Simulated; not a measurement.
Mg5Te2 polymorphs, one row open

All numbers below come from DFT PBE, scalar-relativistic, plane waves, PAW. All cells share a 420 eV cutoff and Γ-centred k meshes spaced about 0.3 Å⁻¹ or finer (0.25 for metals, 2π included). No spin polarisation.

Temperature and zero-point effects are left out. Rows are sorted by volume; energies count from the lowest form computed. Coordination counts Mg atoms around Te (those within 1.25 times the shortest such distance or 1.15 times the sum of covalent radii; a plus sign parts nearer from farther groups; a slash parts the counts of unlike sites). The table shows 5 of 6 forms computed.

```csv
row,form,source,atoms,coordination,V (Å³/atom),gap on mesh (eV),ΔE (meV/atom)
1,R-3m,invented,7,Te 8/6+6,25.7,0,44
2,P4/mmm,invented,7,Te 10,26.0,0,60
3,R3m,invented,7,Te 7/3+6,26.1,0,?
4,P-3m1,invented,7,Te 6+1,27.6,0,0
5,R-3m,invented,7,Te 6,27.7,0,5
```

The cell of row 3:

```cif
data_structure
_symmetry_space_group_name_H-M 'P 1'
_symmetry_Int_Tables_number 1
_cell_length_a 6.7150
_cell_length_b 6.7150
_cell_length_c 6.7150
_cell_angle_alpha 53.749
_cell_angle_beta 53.749
_cell_angle_gamma 53.749
_cell_volume 182.81
loop_
_atom_site_label
_atom_site_type_symbol
_atom_site_fract_x
_atom_site_fract_y
_atom_site_fract_z
_atom_site_occupancy
Mg1 Mg 0.46790 0.97600 0.46790 1
Mg2 Mg 0.46790 0.46790 0.97600 1
Mg3 Mg 0.97600 0.46790 0.46790 1
Mg4 Mg 0.47246 0.47246 0.47246 1
Mg5 Mg 0.14639 0.14639 0.14639 1
Te1 Te 0.77498 0.77498 0.77498 1
Te2 Te 0.98200 0.98200 0.98200 1
```

**Question.** How far above the lowest form does the open row lie?

**Answer.** 36 meV/atom, which puts it above row 5 and below row 1. Counting Mg atoms around Te, row 3 has Te 7/3+6 and the lowest form (row 4) has Te 6+1.

An observed structure of this formula, if there is one, may be missing.

The k mesh leaves some 4 meV/atom of noise in the energy of each metallic cell. These runs have no spin–orbit coupling, which can matter for Te. Cells relaxed within their symmetry can be saddle points. Some candidate types were left out of the draw beforehand, so a known form may be missing.

Timing: 12 of the runs behind this (PBE cell relaxation; inputs of 7 atoms) needed 33 s to 12 min of wall time each (median 83 s), on one thread of Intel Xeon at 2.7 GHz. Launch command: `dft run input.yaml --threads 1 --pin off --max-ram 2560MiB --backend cpu --events-out ev --progress --plain --runs-dir out`. The hosts were shared, and the program was a development build.
